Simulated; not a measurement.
Input

```yaml
crystal:
  lattice:
    - [6.2951492531, 0.0, 0.0]
    - [-3.1475746265, 5.4517591738, 0.0]
    - [0.0, 0.0, 3.7699766142]
  atoms:
    - { symbol: Ca, position: [0.0, 1.0, 1.0] }
    - { symbol: Ca, position: [0.3333333333, 0.6666666667, 0.5] }
    - { symbol: Ca, position: [0.6666666667, 0.3333333333, 0.5] }
hamiltonian:
  xc: blyp
  pseudopotentials:
    kind: paw
    paw:
      Ca: "pseudopotentials/Ca.paw"
basis:
  ecutwfc: 420
  fft_grid_basis: typed
kpoints:
  mp_grid: { grid: [7, 7, 10], shift: [0, 0, 0] }
magnetization:
  spin_polarized: false
scf:
  occupations: { method: fermi_dirac, width: 0.1 }
  lower_state_search: "off"
output:
  stress: true
```

Output

```
Engine: dft, aarch64-unknown-linux-gnu
Pseudopotentials: kind: paw
Pseudopotential: Ca, paw, valence charge 10, recommended cutoff 420 eV (normal) 
Functional definition: BLYP
  parameter beta = 0.0042
  parameter a = 0.04918
  parameter b = 0.132
  parameter c = 0.2533
  parameter d = 0.349
  exchange = b88_x(beta = beta)
  correlation = lyp_c(a = a, b = b, c = c, d = d)
Crystal: 3 atoms, lattice volume = 129.384 Å³
Basis set: ecut = 420 eV, 2557 PW (Γ), exchange–correlation on 90×90×54 points (8 copies of the dense FFT grid, shifted against one another)
Bands: 19, of which v1, the nominal top of the filled ones, is band 15 counted from 1 (14 counted from 0)
Symmetry: 24 space group operations
Space group: P6/mmm (ITA 191), of the structure as read, at distance tolerance 5.1e-5 Å
k-points: 48 of 490
Non-local potential: Ca, projectors of the file, l = 0: 3, l = 1: 2, l = 2: 2
PAW form: soft (Blöchl's): semilocal exchange-correlation on the pseudo side does not see the compensation charge
PAW frozen core: Ca, regenerated for the run's functional, and the local potential with it (the file was generated under x = pbe(κ = 0.804, μ = 0.2195149727645171), c = pbe(β = 0.06672455060314922))
PAW one-centre angular grid: Ca, 110 points (default); XC on 64 Gauss nodes
Initial density: superposition of atomic densities (neutral atoms: chi_scale 0, normalization atom), corrected by the library's trained network
Initial wavefunctions: pseudopotential atomic-orbital guess
Functional: x = b88, c = lyp
SCF iter   1: F=—  HF=-5467.792423 eV  |F-HF|=—  |Δ(HF+E_count)|=         —  Δρ=3.09e-3  dr2=8.54e-3  ethr=1.77e-3  ⟨swp⟩=8.9  Hψ=11498  notcnv=0
automatic band count: the SCF goes on with 23 bands, as 19 were too few: the levels above may hold too much charge
SCF iter   2: F=—  HF=-5467.794339 eV  |F-HF|=—  |Δ(HF+E_count)|=   1.92e-3  Δρ=1.81e-3  dr2=3.99e-3  ethr=2.85e-5  ⟨swp⟩=2.2  Hψ=1855  notcnv=0
SCF iter   3: F=—  HF=-5467.795527 eV  |F-HF|=—  |Δ(HF+E_count)|=   1.19e-3  Δρ=3.70e-4  dr2=2.65e-4  ethr=1.33e-5  ⟨swp⟩=3.0  Hψ=1987  notcnv=0
SCF iter   4: F=—  HF=-5467.795728 eV  |F-HF|=—  |Δ(HF+E_count)|=   2.01e-4  Δρ=9.57e-5  dr2=2.60e-5  ethr=8.84e-7  ⟨swp⟩=2.1  Hψ=1364  notcnv=0
SCF iter   5: F=—  HF=-5467.795745 eV  |F-HF|=—  |Δ(HF+E_count)|=   1.70e-5  Δρ=2.75e-5  dr2=1.12e-6  ethr=8.67e-8  ⟨swp⟩=2.6  Hψ=1917  notcnv=0
SCF iter   6: F=—  HF=-5467.795747 eV  |F-HF|=—  |Δ(HF+E_count)|=   1.11e-6  Δρ=9.82e-6  dr2=2.17e-7  ethr=3.74e-9  ⟨swp⟩=2.0  Hψ=1802  notcnv=0
SCF iter   7: F=-5467.795747 eV  HF=-5467.795747 eV  |F-HF|=6.81e-9  |Δ(HF+E_count)|=   2.22e-7  Δρ=2.68e-6  dr2=1.55e-8  ethr=3.33e-10  ⟨swp⟩=4.7  Hψ=3227  notcnv=0
SCF 1 converged in 7 iterations: F = -5467.795747 eV  dr2 = 1.55e-8
SCF converged after 7 iterations
Free energy (F): -5467.795747 eV
Harris-Foulkes:  -5467.795747 eV  (|F-HF|=6.81e-9)
Internal energy: -5467.634148 eV  (E = F + TS)
E sigma→0 (E₀):  -5467.714947 eV
Entropy (-TS):   -0.161599 eV (-53.866 meV/atom)
Fermi energy:    5.257314 eV
--- Per-component energies (eV) ---
  E_band       = -521.002104
  E_kinetic    = 826.706806
  E_local      = -2576.995816  (includes V_loc(G=0)·N_el)
  E_nonlocal   = 193.726865
  E_hartree    = 865.121762
  E_xc         = -402.429479
  E_vxc        = -500.726242  (∫ρ·V_xc dr)
  E_paw        = -2597.609472  (= ΣΔE_a)
  E_vpaw       = -193.955238  (= ΣTr[D̂ρ^β])
  E_aug_tail   = -0.000017  (compensation charges beyond the density's cutoff)
  E_ewald      = -1776.208102
  E_core_change = 0.053305  (= ΣΔE_core)
  E_smearing   = -0.161599  (= −TS)
  E_closure    = -0.000000  (closes the sum)
  Σ components = -5467.795747   (vs F -5467.795747, Δ=0.00e0)
--- Stress (GPa, compression-positive) ---
       -0.006562      -0.000000       0.000000
        0.000000      -0.006562       0.000000
        0.000000       0.000000       0.019504
  P = ⅓ Tr σ = 0.0021 GPa (0.021 kbar)
```

Command:

```sh
dft run input.yaml --threads 2 --pin off --max-ram 5120MiB --backend cpu --events-out ev --progress --plain --runs-dir out
```

On 2 threads of Arm Neoverse V1 (shared host) this took about 4.5 s of wall time and 8.7 s of CPU time.
